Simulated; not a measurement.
## Electric field gradients in Ba₂CoSi₂O₇

The cell is a COD entry, ions relaxed with PBE at fixed cell.

```
CELL_PARAMETERS angstrom
8.17090 0.00000 0.00000
0.00000 8.17090 0.00000
0.00000 0.00000 5.33740
ATOMIC_POSITIONS crystal
Ba 0.33515 0.16485 0.00898
Ba 0.16485 0.66485 0.99102
Ba 0.66485 0.83515 0.00898
Ba 0.83515 0.33515 0.99102
Co 0.00000 0.00000 0.50000
Co 0.50000 0.50000 0.50000
Si 0.63769 0.13769 0.54089
Si 0.13769 0.36231 0.45911
Si 0.36231 0.86231 0.54089
Si 0.86231 0.63769 0.45911
O 0.50000 0.00000 0.63870
O 0.00000 0.50000 0.36130
O 0.80626 0.07788 0.68224
O 0.07788 0.19374 0.31776
O 0.19374 0.92212 0.68224
O 0.92212 0.80626 0.31776
O 0.30626 0.42212 0.31776
O 0.57788 0.30626 0.68224
O 0.69374 0.57788 0.31776
O 0.42212 0.69374 0.68224
O 0.64032 0.14032 0.23975
O 0.14032 0.35968 0.76025
O 0.35968 0.85968 0.23975
O 0.85968 0.64032 0.76025
```

Atom numbers follow the list; atoms alike are taken as one site, whose name carries the number of the first.

The numbers come from a DFT calculation (PBE+U (U = 2.4 eV on Co d), plane waves and PAW, scalar-relativistic, collinear spin, 420 eV cutoff, Γ-centred 3×3×4 k-points, Fermi–Dirac smearing 0.02 eV). Start moments as typed (μB): 0 0 0 0 3 -3 0 0 0 0 0 0 0 0 0 0 0 0 0 0 0 0 0 0 by atom.

Conventions: |V_zz| ≥ |V_yy| ≥ |V_xx|, η = (V_xx − V_yy)/V_zz, C_Q = eQV_zz/h.

137Ba: I = 3/2, Q = 236.0 mb; Co-59: I = 7/2, Q = 420.0 mb; ¹⁷O: I = 5/2, Q = -25.58 mb. Nuclear quadrupole moments: year-2017 set (Pyykkö).

| site | atoms (order as listed) | first shell | V_zz (10²¹ V/m²) | η | C_Q (MHz) |
| --- | --- | --- | --- | --- | --- |
| Ba | 1, 2, 3, 4 | 8 O at 2.61–2.88 Å | -7.89 | 0.69 | -45.0 |
| Co | 5, 6 | 4 O at 1.96 Å | 6.55 | 0.00 | 66.5 |
| Si | 7, 8, 9, 10 | 4 O at 1.61–1.67 Å | 3.29 | 0.78 | – |
| O11 | 11, 12 | 2 Si at 1.67 Å, angle 144°; also 2 Ba at 2.74 Å | 7.47 | 0.28 | -4.62 |
| O13 | 13, 14, 15, 16, 17, 18, … | 1 Si at 1.64 Å, 1 Co at 1.96 Å, angle 123°; also 2 Ba at 2.68–2.88 Å | 5.34 | 0.63 | -3.30 |
| O21 | 21, 22, 23, 24 | 1 Si at 1.61 Å; also 3 Ba at 2.61–2.79 Å | 4.44 | 0.14 | -2.74 |

An axis of threefold or higher order runs through Co, so V_zz lies along it and η is zero. At O11 V_zz runs parallel to the line that joins its two neighbours (within 1°). At O21 V_zz points along its bond to Si (within 7°).

Si has no stable isotope with a ground-state quadrupole moment in the table, so no C_Q is given.

At this cell the PBE+U pressure is 5 GPa, so with PBE+U the cell would grow if it were relaxed. Without spin–orbit coupling (the program notes it for Ba) the gradients can shift by some per cent, and by up to a factor of two, as the program warns. With these PAW files V_zz is typically within 2 to 3 % of all-electron values, but misses above 10 % occur on Co. The magnetic order is the one that the run reached from its start moments, not necessarily the measured one.

Hardware: 4 threads of Arm Neoverse V2 (aarch64; 8 cores open to the job, memory cap 8.0 GiB, no GPU), a shared host with a load of 0.5 a core. Wall time 2.8 min, CPU time 11 min, peak memory 4 GiB.
